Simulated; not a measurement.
A 6-atom cell of MgCdF4 built on the fluorite structure (relaxed group R-3m) at its r2SCAN geometry, run at 3 levels of theory. (Calculated; non-magnetic; the phase may be known or hypothetical.)

The PBE+SOC input:
```yaml
crystal:
  lattice:
    - [1.8478452602, 1.0668539567, 5.8550619584]
    - [-1.8478452602, 1.0668539567, 5.8550619584]
    - [0.0, -2.1337079185, 5.8550619575]
  atoms:
    - { symbol: Cd, position: [0.0, 0.0, 0.0] }
    - { symbol: F, position: [0.1313905552, 0.1313905552, 0.1313905552] }
    - { symbol: F, position: [0.382550003, 0.382550003, 0.382550003] }
    - { symbol: Mg, position: [0.5, 0.5, 0.5] }
    - { symbol: F, position: [0.617449997, 0.617449997, 0.617449997] }
    - { symbol: F, position: [0.8686094448, 0.8686094448, 0.8686094448] }
kpoints:
  mp_grid: { grid: [8, 8, 8] }
  band_path:
    path:
      - [0.0, 0.0, 0.0]
      - [0.5, 0.5, 0.5]
      - [0.8111995478, 0.1888004522, 0.5]
      - [0.5, -0.1888004522, 0.1888004522]
      - [0.5, 0.0, 0.0]
      - [0.3444002261, -0.3444002261, 0.0]
      - [0.6555997739, 0.0, 0.3444002261]
      - [0.5, 0.0, 0.5]
      - [0.0, 0.0, 0.5]
    npoints: 1
hamiltonian:
  xc: pbe
scf:
  occupations: { method: fixed }
  n_extra_bands: 10
magnetization:
  noncollinear: true
  spin_orbit: true
output:
  forces: true
  stress: true
  eigenvalues: true
```

Main results, then, where recorded, the levels near the gap in eV from the Fermi energy (columns number the bands from 0), one row a point of the path (Γ, T, H₂, H₀, L, S₀, S₂, F, L):
```
Crystal: 6 atoms, lattice volume = 69.255 Å³
Symmetry: 12 space group operations + 12 with time reversal
Magnetic group: BNS 166.98 (UNI 1328)
```
```
Basis set: ecut = 420 eV, 1381 PW (Γ), FFT grids on a1−a3, a2−a3, a3
Bands: 68, of which v1, the nominal top of the filled ones, is band 58 counted from 1 (57 counted from 0)
k-points: 65 of 512
Free energy (F): -13419.761916 eV
Fermi energy:    5.640532 eV
--- Forces (eV/Å), atoms counted from 1 ---
  atom   1  Cd      0.00000      0.00000      0.00000
  atom   2  F       0.00000      0.00000      0.06649
  atom   3  F       0.00000      0.00000      0.05655
  atom   4  Mg      0.00000      0.00000      0.00000
  atom   5  F       0.00000      0.00000    -0.05655
  atom   6  F       0.00000      0.00000    -0.06649
--- Stress (GPa, compression-positive) ---
        5.232649       0.000000       0.000000
        0.000000       5.232649       0.000000
        0.000000       0.000000       5.447067
  P = ⅓ Tr σ = 5.3041 GPa (53.041 kbar)
```
```tsv
band_52	band_53	band_54	band_55	band_56	band_57	band_58	band_59	band_60	band_61	band_62	band_63
-0.795	-0.795	-0.751	-0.751	-0.711	-0.711	3.939	3.939	9.750	9.750	9.751	9.751
-1.134	-1.134	-0.582	-0.582	-0.545	-0.545	5.098	5.098	7.363	7.363	11.735	11.735
-0.476	-0.476	-0.327	-0.327	-0.103	-0.103	7.821	7.821	10.280	10.280	10.644	10.644
-0.476	-0.476	-0.327	-0.327	-0.103	-0.103	7.821	7.821	10.280	10.280	10.644	10.644
-0.690	-0.690	-0.530	-0.530	0.000	0.000	7.513	7.513	9.136	9.136	11.362	11.362
-0.499	-0.499	-0.253	-0.253	-0.124	-0.124	7.836	7.836	10.361	10.361	10.558	10.558
-0.499	-0.499	-0.253	-0.253	-0.124	-0.124	7.836	7.836	10.361	10.361	10.558	10.558
-0.314	-0.314	-0.251	-0.251	-0.156	-0.156	7.495	7.495	9.263	9.263	11.036	11.036
-0.690	-0.690	-0.530	-0.530	0.000	0.000	7.513	7.513	9.136	9.136	11.362	11.362
```

The PBE+SOC gap is indirect, 3.94 eV (L to Γ), below the direct gap of 4.65 eV at Γ.

r2SCAN. Against the first input these blocks differ (the band path and keys that only write files left aside):
```yaml
hamiltonian:
  xc: r2scan
scf:
  occupations: { method: fixed }
  n_extra_bands: 5
```
(magnetization left out)

```
Basis set: ecut = 500 eV, 1761 PW (Γ), FFT grids on a1−a2, a2, −a2+a3
Bands: 34, of which v1, the nominal top of the filled ones, is band 29 counted from 1 (28 counted from 0)
k-points: 65 of 512
Free energy (F): -13440.363156 eV
Fermi energy:    5.066900 eV
--- Forces (eV/Å), atoms counted from 1 ---
  atom   1  Cd      0.00000      0.00000      0.00000
  atom   2  F       0.00000      0.00000    -0.00008
  atom   3  F       0.00000      0.00000    -0.00008
  atom   4  Mg      0.00000      0.00000      0.00000
  atom   5  F       0.00000      0.00000      0.00008
  atom   6  F       0.00000      0.00000      0.00008
--- Stress (GPa, compression-positive) ---
        0.000234       0.000000       0.000000
        0.000000       0.000234       0.000000
        0.000000       0.000000       0.004081
  P = ⅓ Tr σ = 0.0015 GPa (0.015 kbar)
```
```tsv
band_26	band_27	band_28	band_29	band_30	band_31
-0.895	-0.744	-0.744	4.636	10.360	10.768
-1.145	-0.591	-0.591	5.769	8.110	12.711
-0.477	-0.337	-0.105	8.698	10.936	11.300
-0.477	-0.337	-0.105	8.698	10.936	11.300
-0.730	-0.538	0.000	8.363	9.838	11.944
-0.501	-0.263	-0.125	8.711	11.016	11.238
-0.501	-0.263	-0.125	8.711	11.016	11.238
-0.322	-0.254	-0.165	8.354	9.929	11.962
-0.730	-0.538	0.000	8.363	9.838	11.944
```

The r2SCAN gap is indirect, 4.64 eV (L to Γ), below the direct gap of 5.38 eV at Γ. The mean stress is close to zero (0.00 GPa).

HSE06. Against the first input these blocks differ (the band path and keys that only write files left aside):
```yaml
kpoints:
  mp_grid: { grid: [6, 6, 6] }
hamiltonian:
  xc: hse06
scf:
  occupations: { method: fixed }
  n_extra_bands: 5
```
(magnetization left out)

```
Basis set: ecut = 420 eV, 1381 PW (Γ), FFT grids on a1−a2, a2, −a2+a3
Bands: 34, of which v1, the nominal top of the filled ones, is band 29 counted from 1 (28 counted from 0)
k-points: 32 of 216
Exchange kernel: α = 0.2500, screened, ω = 0.2079 Å⁻¹, Wigner–Seitz truncation, v(0) = 1046.4793 eV·Å³, q-mesh 6×6×6
hybrid outer 1: dexx = +2.071e-2 eV, tail = 8.55e-5 eV
hybrid outer 2: dexx = +6.238e-7 eV, tail = 4.63e-8 eV, Δε = 3.44e-3 eV, ΔF = 9.02e-3 eV/Å
hybrid outer 3: dexx = +5.783e-10 eV, tail = 1.92e-9 eV, Δε = 1.58e-4 eV, ΔF = 2.23e-4 eV/Å
Free energy (F): -13420.542604 eV
Fermi energy:    4.042020 eV
--- Forces (eV/Å), atoms counted from 1 ---
  atom   1  Cd      0.00000      0.00000      0.00000
  atom   2  F       0.00000      0.00000    -0.00339
  atom   3  F       0.00000      0.00000      0.02574
  atom   4  Mg      0.00000      0.00000      0.00000
  atom   5  F       0.00000      0.00000    -0.02574
  atom   6  F       0.00000      0.00000      0.00339
--- Stress (GPa, compression-positive) ---
        1.404470       0.000000       0.000000
        0.000000       1.404470       0.000000
        0.000000       0.000000       1.116381
  P = ⅓ Tr σ = 1.3084 GPa (13.084 kbar)
```
```tsv
band_26	band_27	band_28	band_29	band_30	band_31
-0.957	-0.771	-0.771	6.050	11.902	12.142
-1.157	-0.619	-0.619	7.212	9.502	14.055
-0.491	-0.352	-0.105	10.242	12.474	12.839
-0.491	-0.352	-0.105	10.242	12.474	12.839
-0.762	-0.564	0.000	9.896	11.313	13.511
-0.517	-0.274	-0.125	10.257	12.563	12.759
-0.517	-0.274	-0.125	10.257	12.563	12.759
-0.331	-0.261	-0.162	9.876	11.426	13.340
-0.762	-0.564	0.000	9.896	11.313	13.511
```

HSE06 gives an indirect gap of 6.05 eV, from L to Γ; the least direct gap is 6.82 eV at Γ. With the atoms held, the mean pressure is +1.3 GPa (compression positive). The stress of a hybrid is loosely converged here.

The hybrids run on coarser meshes, which limits their stresses and small splittings of levels.

Totals of different functionals, or with and without spin-orbit coupling, can't be compared.

Only the levels marked +SOC include spin-orbit coupling.

Time and hardware: 6 timed runs behind this (inputs of 6 atoms) took 4.1 s to 2.1 min of wall time each (median 24 s), on 4 threads of Arm Neoverse V1. Among them: PBE band structure, 4.1 s; r2SCAN single point, 6.7 s; PBE relaxation, 26 s; r2SCAN relaxation, 32 s; HSE06 single point, 2.1 min. Launch command: `dft run input.yaml --threads 4 --pin off --max-ram 6451MiB --backend cpu --events-out ev --progress --plain --runs-dir out`. This isn't a like-for-like benchmark. The hosts were shared, so the times are rough. The program was a development build.
